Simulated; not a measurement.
# MoSe2: a single-point run

Wanted: a converged single-point run for MoSe2, and a check of what comes out. The structure is shown as the input types it. The cell is built on a prototype (3R-MoS2 type) and needn't be the phase found in nature.

Method: density functional or hybrid calculation with the settings of its input, plane waves (as first typed).

4 further runs of the same task are left out: 4 that didn't finish.

**1. The system as given**

Symmetry: R3m, No. 160, trigonal system. Conventional cell: a = 3.308 Å, b = 3.308 Å, c = 19.599 Å, α = 90.00°, β = 90.00°, γ = 120.00°. Mo (site symmetry 3m) is surrounded by 6 Se at 2.53 Å. Se (site symmetry 3m) is surrounded by 3 Mo at 2.53 Å.

Coordinates:

```xyz
3
Lattice="1.6542 0.9550 6.5331 -1.6542 0.9550 6.5331 0.0000 -1.9101 6.5331" Properties=species:S:1:pos:R:3 pbc="T T T"
Mo    0.0000    0.0000   -0.0004
Se    0.0000    0.0000    8.1892
Se    0.0000    0.0000    4.8775
```

**2. The calculation**

input.yaml

```yaml
crystal:
  lattice:
    - [1.6541560066, 0.9550274157, 6.5331238605]
    - [-1.6541560066, 0.9550274157, 6.5331238605]
    - [0.0, -1.9100548314, 6.5331238605]
  atoms:
    - { symbol: Mo, position: [-2.18107e-05, -2.18107e-05, -2.18107e-05] }
    - { symbol: Se, position: [0.4178292491, 0.4178292491, 0.4178292491] }
    - { symbol: Se, position: [0.2488592284, 0.2488592284, 0.2488592284] }
kpoints:
  mp_grid: { grid: [6, 6, 6] }
hamiltonian:
  xc: r2scan
scf:
  occupations: { method: fixed }
  n_extra_bands: 4
  max_iter: 66
output:
  forces: true
  stress: true
  eigenvalues: true
basis:
  ecutwfc: 80
```

Run with:

```bash
$ dft run input.yaml --threads 4 --pin off --max-ram 3686MiB --backend cpu --events-out ev --progress --plain --runs-dir out
```

Q: Will this input give a usable result? If not, why, and what should change?

This run ends as converged, with warnings (band overlap at count, cutoff below recommended, metallic iterate). It gives a pressure of -31 GPa and a largest force of 30.7 eV/Å, which is large.

In the input, basis.ecutwfc is 80. The basis cutoff is far too low: the plane waves can't represent the orbitals near the cores. The potentials' recommended cutoff is 500 eV.

To check: delete basis.ecutwfc (the default then holds).

Run times: of two timed runs behind this (inputs of 3 atoms), the shorter needed 1.6 s of wall time and the longer 5.5 s, on 4 threads (processor not recorded). Of these: r2SCAN single point, 5.5 s. The program was a development build.
